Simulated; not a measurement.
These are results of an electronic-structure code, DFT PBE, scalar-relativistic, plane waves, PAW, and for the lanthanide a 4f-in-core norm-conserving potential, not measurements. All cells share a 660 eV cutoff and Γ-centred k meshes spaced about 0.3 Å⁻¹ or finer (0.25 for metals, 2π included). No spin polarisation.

Temperature and zero-point effects are left out.

Two relaxed structures of Nd₂H₃:

1. Space group P6_3/mmc (No. 194), hexagonal, a = 3.731 Å, c = 12.806 Å. Nd is surrounded by 4 H at 2.24–2.33 Å and 3 H at 2.71 Å; H on a site of symmetry -6m2 has 2 H at 2.52 Å and 6 Nd at 2.71 Å; H on a site of symmetry 3m is surrounded by 4 Nd at 2.24–2.33 Å and 4 H at 2.52–2.55 Å.

2. Space group P-3m1 (No. 164), trigonal, a = 3.730 Å, c = 6.285 Å. Nd is surrounded by 4 H at 2.32–2.37 Å and 3 H at 2.64 Å; H on a site of symmetry 3m is surrounded by 4 Nd at 2.32–2.37 Å and 3 H at 2.62 Å; around H on a site of symmetry -3m lie 6 Nd at 2.64 Å.

Problem. Which is lower in energy, and by how much?

Solution. Cell 2 is lower, by 118 meV/atom. Cell 1 has space group P6_3/mmc (No. 194), 15.4 Å³/atom and no gap on its mesh; cell 2 has the La2O3 (A sesquioxide) type, space group P-3m1 (No. 164), 15.1 Å³/atom and no gap. Both come from trial cells of a structure search, whose lowest cell (R3m, 16.3 Å³/atom) lies 46 meV/atom below the lower of the two.

With hydrogen, zero-point motion can shift such differences by 10 meV/atom or more. With atoms moved at random, cell 2 came back. Cell 1 had no clear such test and can be a saddle point. Some candidate types were left out of the draw beforehand, so a known form may be missing.

The lanthanide is trivalent by construction, without f bands, f moments or other valences.

Timing: 3 of the runs behind this (PBE cell relaxation; inputs of 5 to 10 atoms) took 87 s to 3.1 min of wall time each, on one thread of Arm Neoverse V1. Launch command: `dft run input.yaml --threads 1 --pin off --max-ram 2816MiB --backend cpu --events-out ev --progress --plain --runs-dir out`. The hosts were shared, so the times are rough. The program was a development build.
